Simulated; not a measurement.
Level: r2SCAN, no spin polarisation; 500 eV; 4×5×5 Γ-centred mesh; fermi-dirac occupations (width 0.1 eV); the program, fixed geometry.

Computed maps in the lattice plane spanned by b (left to right, 4.87 Å, 15 points from zero) and c (bottom to top, 4.92 Å, 15 points from zero), 90° apart, at height 0.000 along a. The fields are smooth PAW ones with compensation charges, not the true ones near nuclei.

Valence density. Digits on a logarithmic scale: 0 up to 0.03 e/Å³, each further digit a factor of 1.6, 9 from 1.3 e/Å³ up:
```
976799753589999
867999974469999
557999974346777
347999974233444
235899864333322
135789876666421
135787788999641
236773799999852
246787899999852
235677778999753
334555556787654
543333334566777
853221112469999
964222212589999
974455433589999
```

ELF. Ten even steps from '0' (0.00) to '9' (0.88):
```
512889960145666
316978981035555
118944982013443
027866861000111
014788741010000
003688753477400
014631277899940
014610298669950
002542588537840
001355667889720
000123335896200
100000012321233
410000000124555
530000000245666
530256510245786
```

Problem. The cell is HgSO4. Which atoms lie within 0.2 Å of this plane, and where (fractions of b and c)?

Solution. O at (0.67, 0.42), Hg at (0.85, 0.00), O at (0.30, 0.81), S at (0.34, 0.48). The whole cell:
```yaml
crystal:
  lattice:
    - [6.64382, 0.00000, 0.00000]
    - [0.00000, 4.86686, 0.00000]
    - [0.00000, 0.00000, 4.92431]
  atoms:
    - { symbol: O, position: [0.00000, 0.66700, 0.41640] }
    - { symbol: O, position: [0.50000, 0.33300, 0.91640] }
    - { symbol: Hg, position: [0.00000, 0.85409, 0.00000] }
    - { symbol: Hg, position: [0.50000, 0.14591, 0.50000] }
    - { symbol: O, position: [0.00000, 0.29960, 0.80720] }
    - { symbol: O, position: [0.50000, 0.70040, 0.30720] }
    - { symbol: S, position: [0.00000, 0.34047, 0.48060] }
    - { symbol: S, position: [0.50000, 0.65953, 0.98060] }
    - { symbol: O, position: [0.69240, 0.80960, 0.83380] }
    - { symbol: O, position: [0.80760, 0.19040, 0.33380] }
    - { symbol: O, position: [0.30760, 0.80960, 0.83380] }
    - { symbol: O, position: [0.19240, 0.19040, 0.33380] }
```

Origin: a known structure type with other elements, at an estimated volume, so it need not be a known compound. Caveats: atoms or cell far from equilibrium.

Run time: the run behind this (12 atoms in its input) needed 2.6 min of wall time on one thread (processor not recorded). The program was a development build.
